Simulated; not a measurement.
## Energy ranking of SmHg3O structures

The calculation used DFT PBE, scalar-relativistic, plane waves, PAW, and for the lanthanide a 4f-in-core norm-conserving potential. All cells share a 690 eV cutoff and Γ-centred k meshes spaced at most about 0.3 Å⁻¹ (about 0.25 or finer for metals, 2π included). No spin polarisation.

Energies over the elements count from the elements' standard structures at the same level (O₂ as a molecule), with no fitted energy shifts. The references include crystalline Hg.

These are static total energies at zero pressure. The comparison covers the computed candidates alone. These runs have no spin–orbit coupling, which can matter for Hg.

Invented guesses were relaxed alike, and ends that match in structure were merged. ΔE counts from the first row. Coordination counts Hg or Sm atoms around O (for each partner element, those within 1.25 times its shortest distance or 1.15 times the sum of covalent radii, where it is the nearest in units of that sum or under 1.3; a plus sign parts groups by distance over the sum of covalent radii; the shortest distance is added where it exceeds 1.18 times the sum of covalent radii). The ends were matched against large subsets of the Crystallography Open Database and the Materials Project, so a missing match doesn't prove that a structure is unreported.

| # | reached from | type and space group | atoms | Å³/atom | coordination | ΔE (meV/atom) | gap on mesh (eV) | in databases |
| --- | --- | --- | --- | --- | --- | --- | --- | --- |
| 1 | random cell | P6mm (No. 183) | 5 | 34.1 | O 1+1 | 0 | 0.00 | no match |
| 2 | Gd3GaC type (Pm-3m) | antiperovskite, Pm-3m (No. 221) | 5 | 23.4 | O 6 from 2.4 Å | 695 | 0.00 | no match |
| 3 | random cell | P4/mmm (No. 123) | 5 | 35.5 | O 2 | 767 | 0.00 | no match |
| 4 | random cell | antiperovskite, Pm-3m (No. 221) | 5 | 43.2 | O 8 from 5.2 Å | 1415 | 0.00 | no match |

The lowest: Space group P6mm (No. 183), hexagonal, a = 5.159 Å, c = 7.399 Å. Around Sm lie 1 O at 1.98 Å and 7 Hg at 3.23–3.28 Å; Hg on a site of symmetry 6mm is surrounded by 1 O at 2.19 Å, 1 Sm at 3.23 Å and 6 Hg at 3.50 Å; Hg on a site of symmetry 3m has 3 Hg at 2.98 Å, 3 Sm at 3.28 Å and 3 Hg at 3.50 Å; around O lie 1 Sm at 1.98 Å and 1 Hg at 2.19 Å. Its energy over the elements is −0.63 eV/atom. It lies below the elements, which doesn't yet make it stable against other compounds or structures. An observed structure of this formula, if there is one, may be missing.

```
Sm Hg O
1.0
     5.15876    0.00000    0.00000
    -2.57938    4.46761    0.00000
     0.00000    0.00000    7.39862
Sm Hg O
1 3 1
Direct
  0.00000 0.00000 0.10561
  0.00000 0.00000 0.54162
  0.33333 0.66667 0.29250
  0.66667 0.33333 0.29250
  0.00000 0.00000 0.83812
```

The second: Space group Pm-3m (No. 221), cubic, a = 4.892 Å. Sm has 12 Hg at 3.46 Å; Hg has 2 O at 2.45 Å, 4 Sm at 3.46 Å and 8 Hg at 3.46 Å; around O lie 6 Hg at 2.45 Å. Counting Hg or Sm atoms around O, the first has O 1+1 and the second has O 6 from 2.4 Å. Cells relaxed within their symmetry can be saddle points.

```cif
data_structure
_symmetry_space_group_name_H-M 'P 1'
_symmetry_Int_Tables_number 1
_cell_length_a 4.8925
_cell_length_b 4.8925
_cell_length_c 4.8925
_cell_angle_alpha 90.000
_cell_angle_beta 90.000
_cell_angle_gamma 90.000
_cell_volume 117.11
loop_
_atom_site_label
_atom_site_type_symbol
_atom_site_fract_x
_atom_site_fract_y
_atom_site_fract_z
_atom_site_occupancy
Sm1 Sm 0.50000 0.50000 0.50000 1
Hg1 Hg 0.50000 0.00000 0.00000 1
Hg2 Hg 0.00000 0.50000 0.00000 1
Hg3 Hg 0.00000 0.00000 0.50000 1
O1 O 0.00000 0.00000 0.00000 1
```

Some candidate types were left out of the draw beforehand, so a known form may be missing.

The lanthanide is trivalent by construction, without f bands, f moments or other valences. The reference runs of the other elements, and any phases without the lanthanide, used 420 eV, which shifts energies against them by under 10 meV/atom. The lanthanide's reference is the lowest of its hcp, dhcp and fcc cells.
